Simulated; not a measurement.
## Al3InSb4: which arrangement of Al and In?

Theory: DFT PBE, scalar-relativistic, plane waves, PAW. All cells share a 420 eV cutoff and Γ-centred k meshes spaced at most about 0.3 Å⁻¹ (2π included). No spin polarisation.

These are static total energies at zero pressure. Each row is a relaxed arrangement of Al and In on shared sites of the zinc blende type. The column n gives the unlike atoms among the 12 nearest shared sites, averaged over those sites; energies count from the lowest row.

```
row      space group    source  atoms  n (of 12)  V (Å³/atom)  gap on mesh (eV)  ΔE (meV/atom)
  1  P-4m2 (No. 115)  invented      8       4.00        31.61              0.72            3.4
  2    Pmm2 (No. 25)  invented      8       5.00        31.57              0.73            0.0
  3  P-43m (No. 215)  invented      8       6.00        31.60              0.79              ?
```

The cell of row 3:

```xyz
8
Lattice="6.3234 0.0000 0.0000 0.0000 6.3234 0.0000 0.0000 0.0000 6.3234" Properties=species:S:1:pos:R:3 pbc="T T T"
Al    3.1617    0.0000    0.0000
Al    0.0000    0.0000    3.1617
Al    0.0000    3.1617    0.0000
In    3.1617    3.1617    3.1617
Sb    1.5261    4.7973    1.5261
Sb    1.5261    1.5261    4.7973
Sb    4.7973    4.7973    4.7973
Sb    4.7973    1.5261    1.5261
```

**Question.** Estimate the missing energy, and say where the row ranks.

**Answer.** 2.3 meV/atom, above row 2 and below row 1. The count n alone doesn't order these rows. Row 3: Around Al lie 4 Sb at 2.71 Å; around In lie 4 Sb at 2.83 Å; around Sb lie 3 Al at 2.71 Å and 1 In at 2.83 Å.

These runs have no spin–orbit coupling, which can matter for Sb. Kohn–Sham gaps at this level usually fall short of measured ones. The missing spin–orbit coupling can work the other way here. The one arrangement computed on the wurtzite type lies 14 meV/atom higher than the lowest row. Only small cells were tried; in real samples the shared sites are often disordered. Some structure types and database cells were kept out of the candidates from the start, so a known form may be missing.

Cost: 4 of the runs behind this (PBE cell relaxation; inputs of 8 atoms) needed 31 s to 5.5 min of wall time each, on one thread of Arm Neoverse V2. Launch command: `dft run input.yaml --threads 1 --pin off --max-ram 2560MiB --backend cpu --events-out ev --progress --plain --runs-dir out`. The hosts were shared, so the times are rough. The program was a development build.
